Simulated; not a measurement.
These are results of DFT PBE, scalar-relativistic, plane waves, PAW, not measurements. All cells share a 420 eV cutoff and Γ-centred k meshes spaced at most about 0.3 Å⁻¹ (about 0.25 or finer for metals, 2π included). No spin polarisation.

Temperature and zero-point effects are left out.

**Question.** Order these relaxed structures of Zn2S by energy, lowest first, with the energy over the lowest of them.
A.

```
CELL_PARAMETERS angstrom
9.09035 0.00000 0.00000
0.00000 3.99357 0.00000
0.00000 0.00000 6.32714
ATOMIC_POSITIONS crystal
Zn 0.89793 0.25000 0.02732
Zn 0.60207 0.75000 0.52732
Zn 0.39793 0.25000 0.47268
Zn 0.10207 0.75000 0.97268
Zn 0.99015 0.75000 0.32170
Zn 0.49015 0.75000 0.17830
Zn 0.50985 0.25000 0.82170
Zn 0.00985 0.25000 0.67830
S 0.83080 0.25000 0.39334
S 0.66920 0.75000 0.89334
S 0.33080 0.25000 0.10666
S 0.16920 0.75000 0.60666
```

B.

```
CELL_PARAMETERS angstrom
0.00000 3.67000 3.67000
3.67000 0.00000 3.67000
3.67000 3.67000 0.00000
ATOMIC_POSITIONS crystal
Zn 0.12500 0.12500 0.12500
Zn 0.62500 0.12500 0.12500
Zn 0.12500 0.12500 0.62500
Zn 0.12500 0.62500 0.12500
S 0.50000 0.50000 0.50000
S 0.75000 0.75000 0.75000
```

**Answer.** A (0 meV/atom), B (527 meV/atom). Forms: A Pnma; B Fd-3m. Counting S atoms around Zn (those within 1.25 times the shortest such distance or 1.15 times the sum of covalent radii, 1.27 where that leaves under three; the shortest distance is added where it exceeds 1.18 times the sum of covalent radii; a slash parts the counts of unlike sites): A has Zn 1/3; B has Zn 6 from 3.0 Å. Both come from invented guesses. The lowest form computed isn't among them: it has space group C2 (No. 5), 19.8 Å³/atom and lies 135 meV/atom below the best shown.

Weakly bound directions are ill-defined at this level, which has no dispersion term (Pnma), and this can change margins and order among such cells. Cells relaxed within their symmetry can be saddle points. Some candidate types were left out of the draw beforehand, so a known form may be missing.
